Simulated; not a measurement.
Ribbons are cut from the relaxed SnSe monolayer (P3m1, bond 2.74 Å, gap on the mesh 2.26 eV); N counts dimer lines (armchair) or zigzag chains, and the edge energy is per length, the mean of both edges over the sheet.

Level of theory: DFT PBE, scalar-relativistic, plane waves, PAW.

Cutoff 420 eV, Gaussian smearing of 0.05 eV, energies at zero smearing, symmetry of each start kept, collinear spin where a moment is listed.

```
                                     start atoms k mesh edge energy (eV/Å) period (Å) gap on the mesh (eV) highest filled level or Fermi level under vacuum (eV) size of the moment (μB per cell)
 zigzag, N = 5, edge spins started opposed     10  1×1×14               0.183       3.891                     0                                                   4.72                              0.00
zigzag, N = 5, edge spins started parallel     10  1×1×14               0.183       3.891                     0                                                   4.73                              1.00
                           armchair, N = 5     10   1×1×5               0.116       6.709                  1.64                                                      -                                 -
```

A dash: not computed, or not clear enough to read.

The gap is read on a mesh, which can miss the band edges, so it can be too wide.

Edges run without spin may have a lower magnetic state.

Cost: 4 timed runs behind this (PBE cell relaxation; inputs of 2 to 10 atoms) took 20 s to 13 min of wall time each, on 4 threads of Arm Neoverse V1 or Arm Neoverse V2. Launch command: `dft run input.yaml --threads 4 --pin off --max-ram 11264MiB --backend cpu --events-out ev --progress --plain --runs-dir out`. The hosts were shared, and the program was a development build.
